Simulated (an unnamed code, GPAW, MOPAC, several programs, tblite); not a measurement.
# SrFI (Janus 2H monolayer) from semi-empirical methods to plane-wave DFT

SrFI as a Janus 2H monolayer, relaxed with r2SCAN in the unnamed code, was computed with several methods. The sheet's in-plane cell has a = 4.091 Å, b = 4.091 Å (γ = 120.0°), and its outermost atoms lie 3.22 Å apart along the normal. Sr has 3 F at 2.57 Å and 3 I at 3.24 Å; F has 3 Sr at 2.57 Å and 1 I at 3.22 Å; I has 1 F at 3.22 Å and 3 Sr at 3.24 Å. Spin-unpolarised throughout. Whether this structure exists isn't addressed.

```yaml
crystal:
  lattice:
    - [4.09090, 0.00000, 0.00000]
    - [-2.04545, 3.54282, 0.00000]
    - [0.00000, 0.00000, 31.00904]
  atoms:
    - { symbol: Sr, position: [0.33333, 0.66667, 0.30334] }
    - { symbol: F, position: [0.66667, 0.33333, 0.33562] }
    - { symbol: I, position: [0.66667, 0.33333, 0.23176] }
```
Two periodic directions, a and b.

Gaps and times are for a single point on this cell. Times are rough, from shared hosts (Arm Neoverse V1), and each method has its own mesh and cell size. GFN1-xTB (tblite): levels, charges or heat of formation failed a check of plausibility, so no values are given. PM6 (MOPAC), PM7 (MOPAC), GFN1-xTB (tblite), GFN2-xTB (tblite) treat a cluster of cells at its zone centre, which samples few k points: where these miss a band edge, the gap comes out too large for that reason alone. Gaps from k meshes are read at a limited set of points (mesh, symmetry points, PBE's band edges), so each method's own least gap may be somewhat smaller. xTB and the PM methods were fitted mostly to molecules, and can miss a solid's gap by electronvolts. Minimal bases can be far off for gaps. GLLB-SC's gap includes the derivative discontinuity. d marks a direct gap, i an indirect one (no mark: not told apart), a dash a value that wasn't computed or didn't pass its checks.

| method | kind | gap (eV) | atoms computed | processor time |
| --- | --- | --- | --- | --- |
| PM6 (MOPAC) | semi-empirical | 7.92 | 27 | – |
| PM7 (MOPAC) | semi-empirical | 6.83 | 27 | – |
| GFN1-xTB (tblite) | tight binding | – | 27 | – |
| GFN2-xTB (tblite) | tight binding | 2.47 | 27 | – |
| light PBE (260 eV and a coarse mesh) | light plane-wave | 2.30 d | 3 | 5.4 s |
| PBE/single zeta (GPAW) | small basis | 2.61 d | 3 | – |
| PBE | semilocal | 2.32 d | 3 | 27 s |
| r2SCAN | semilocal | 2.74 d | 3 | 65 s |
| GLLB-SC (GPAW) | model potential | 5.44 | 3 | – |

Against r2SCAN (2.74 eV) and with closed or daggered gaps left aside, the nearest gap at the points sampled is that of PBE/single zeta (GPAW) (-0.13 eV) and the farthest that of PM6 (MOPAC) (+5.18 eV). r2SCAN is only a yardstick of convenience: semilocal gaps usually lie below measured ones, which GLLB-SC and hybrids aim to mend.

Spin-orbit coupling is left out, which matters wherever the heavy atoms make up the band edges.
